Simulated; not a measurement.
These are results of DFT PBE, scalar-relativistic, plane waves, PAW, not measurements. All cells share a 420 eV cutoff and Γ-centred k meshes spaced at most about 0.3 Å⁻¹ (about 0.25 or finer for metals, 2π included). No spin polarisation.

All energies are static (0 K, no zero-point motion).

Question: Order these relaxed structures of HfAl2N3 by energy, lowest first, with the energy over the lowest of them.
A.

```
CELL_PARAMETERS angstrom
2.96537 0.00000 0.00000
-1.48269 2.56809 0.00000
0.00000 0.00000 15.77846
ATOMIC_POSITIONS crystal
Hf 0.66667 0.33333 0.25000
Hf 0.33333 0.66667 0.75000
Al 0.66667 0.33333 0.58034
Al 0.66667 0.33333 0.91966
Al 0.33333 0.66667 0.08034
Al 0.33333 0.66667 0.41966
N 0.00000 0.00000 0.00000
N 0.00000 0.00000 0.34153
N 0.00000 0.00000 0.65847
N 0.00000 0.00000 0.15847
N 0.00000 0.00000 0.50000
N 0.00000 0.00000 0.84153
```

B.

```
CELL_PARAMETERS angstrom
2.97154 0.00000 0.00000
-1.48577 2.57343 0.00000
0.00000 0.00000 15.78768
ATOMIC_POSITIONS crystal
Hf 0.66667 0.33333 0.91316
Hf 0.33333 0.66667 0.08684
Al 0.66667 0.33333 0.25850
Al 0.66667 0.33333 0.58046
Al 0.33333 0.66667 0.74150
Al 0.33333 0.66667 0.41954
N 0.00000 0.00000 0.66172
N 0.00000 0.00000 0.00000
N 0.00000 0.00000 0.33828
N 0.00000 0.00000 0.82080
N 0.00000 0.00000 0.17920
N 0.00000 0.00000 0.50000
```

C.

```
CELL_PARAMETERS angstrom
-1.52475 1.52475 6.41396
1.52475 -1.52475 6.41396
1.52475 1.52475 -6.41396
ATOMIC_POSITIONS crystal
Hf 0.00000 0.00000 0.00000
Al 0.67188 0.67188 0.00000
Al 0.32812 0.32812 0.00000
N 0.17539 0.17539 0.00000
N 0.82461 0.82461 0.00000
N 0.50000 0.50000 0.00000
```

D.

```
CELL_PARAMETERS angstrom
2.98024 0.00000 0.00000
-1.49012 2.58096 0.00000
0.00000 0.00000 7.51611
ATOMIC_POSITIONS crystal
Hf 0.00000 0.00000 0.50000
Al 0.66667 0.33333 0.84363
Al 0.33333 0.66667 0.15637
N 0.33333 0.66667 0.69438
N 0.66667 0.33333 0.30562
N 0.00000 0.00000 0.00000
```

Answer: D (0 meV/atom), C (111 meV/atom), B (319 meV/atom), A (339 meV/atom). Forms: D P-3m1; C I4/mmm; B P-3m1; A P6_3/mmc. Counting N atoms around Al and Hf (those within 1.25 times the shortest such distance or 1.15 times the sum of covalent radii; a plus sign parts nearer from farther groups): D has Hf 6, Al 6; C has Hf 6, Al 1+5; B has Hf 6, Al 6; A has Hf 6, Al 6. All come from invented guesses.

The k mesh leaves some 4 meV/atom of noise in the energy of each metallic cell. Spin–orbit coupling, which can matter for Hf, is left out. A magnetic state wasn't ruled out in cells without spin, among them P-3m1 at 9.6 Å³/atom, I4/mmm. Cells relaxed within their symmetry can be saddle points. Some candidate types were left out of the draw beforehand, so a known form may be missing.
